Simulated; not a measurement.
## NbIr with and without relativity

```yaml
crystal:
  lattice:
    - [2.87209, 0.00000, 0.00000]
    - [0.00000, 2.87209, 0.00000]
    - [0.00000, 0.00000, 3.89330]
  atoms:
    - { symbol: Nb, position: [0.50000, 0.50000, 0.50000] }
    - { symbol: Ir, position: [0.00000, 0.00000, 0.00000] }
```

The cell comes from a relaxation on PAW files under the same functional, begun from a database entry that needn't be the ground state.

All-electron LAPW under PBE, with a Γ-centred 14×14×11 k mesh, Fermi–Dirac smearing of 0.05 eV, no spin polarisation. The basis error target is 0.5 meV/atom. The same cell is solved at each level of relativity (Schrödinger's equation, the scalar-relativistic one), and each level may then relax the cell.

The elements are taken as Ir fcc, Nb bcc, each relaxed on PAW files under the same functional and computed by the same method as the compound; zero-point and thermal terms are left out. Formation energies keep the scalar-relativistic cells of compound and elements, so at the other levels neither side is at rest.

Spin–orbit coupling wasn't run.

```
              level  P at the cell (GPa)  gap (eV)  ΔE(formation) at the fixed cells (eV/atom)  relaxed V (Å³/atom)
scalar-relativistic                -0.01      0.00                                      -0.535                16.06
   non-relativistic                    ?      0.00                                      -0.442                17.11
```

Problem. Give the missing entry: row "non-relativistic", column "P at the cell (GPa)".

Solution. 15.38.

Problem. Does scalar relativity shrink or swell this crystal?

Solution. It shrinks it by 6.2 % in volume against the non-relativistic cell.

Problem. How do the Löwdin populations move when relativity is switched off?

Solution. Nb 5s 0.82 → 0.75, Nb 4d 4.30 → 4.36, Ir 6s 0.89 → 0.75, Ir 5d 7.88 → 8.12 electrons an atom. The projections hold only the shells that the free atoms fill, so charge of other character is partly counted to these shells and partly left out.

Cost: 4 timed runs behind this (inputs of 2 atoms) took 52 s to 3.1 min of wall time each, on one thread of AMD EPYC 9R45 (Zen 5). Launch command: `dft run input.yaml --threads 1 --pin off --max-ram 2048MiB --backend cpu --events-out ev --progress --plain --runs-dir out`. The hosts were shared with other jobs. The program was a development build.
